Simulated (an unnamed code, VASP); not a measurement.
## One calculation of C3N, two programs

```
CELL_PARAMETERS angstrom
0.00000 2.92516 2.92516
2.92516 0.00000 2.92516
2.92516 2.92516 0.00000
ATOMIC_POSITIONS crystal
C 0.25000 0.25000 0.25000
C 0.75000 0.75000 0.75000
C 0.50000 0.50000 0.50000
N 0.00000 0.00000 0.00000
```

Change from the starting cell: species swapped into the Ta3Os type (Fm-3m, No. 225).

Alike in both runs: task relaxation of cell and atoms; functional PBE; k mesh 6 × 6 × 6; occupations gaussian, width 0.1 eV; no spin polarisation.

```csv
,VASP,unnamed code
version,VASP 6.6.1,unnamed code
potentials or method,"VASP PAW PBE potentials, release 64 (C, N)","scalar-relativistic, plane waves, PAW"
plane-wave cutoff (eV),600,420
valence electrons in the cell,17,17
```

```tsv
	VASP	unnamed code	unnamed code less VASP
gap on the k mesh at the Fermi level, each at its own relaxed structure (eV)	none	none	-
relaxed volume (Å³/atom)	6.89	6.87	-0.017
relaxed cell length with the largest relative difference (Å)	3.391	3.388	-0.0029
energy change over the relaxation (meV/atom)	-928	-926	+1.8
```

A gap of «none» marks a metal or a gap that the smearing closes.

Caveats: the volume moved by over 15 % (VASP); the bands computed are all filled at some k points, so no gap is given.

Run times:

- unnamed code: 8.3 s of wall time on 1 thread of an Arm Neoverse V1, started by `dft run input.yaml --threads 1 --pin off --max-ram 2560MiB --backend cpu --events-out ev --progress --plain --runs-dir out`.

Each time is that of a single run on a host shared with other jobs, which can slow it. The unnamed code's time covers its whole relaxation, of 10 steps. The unnamed code was a development build. These times show the scale of the cost.
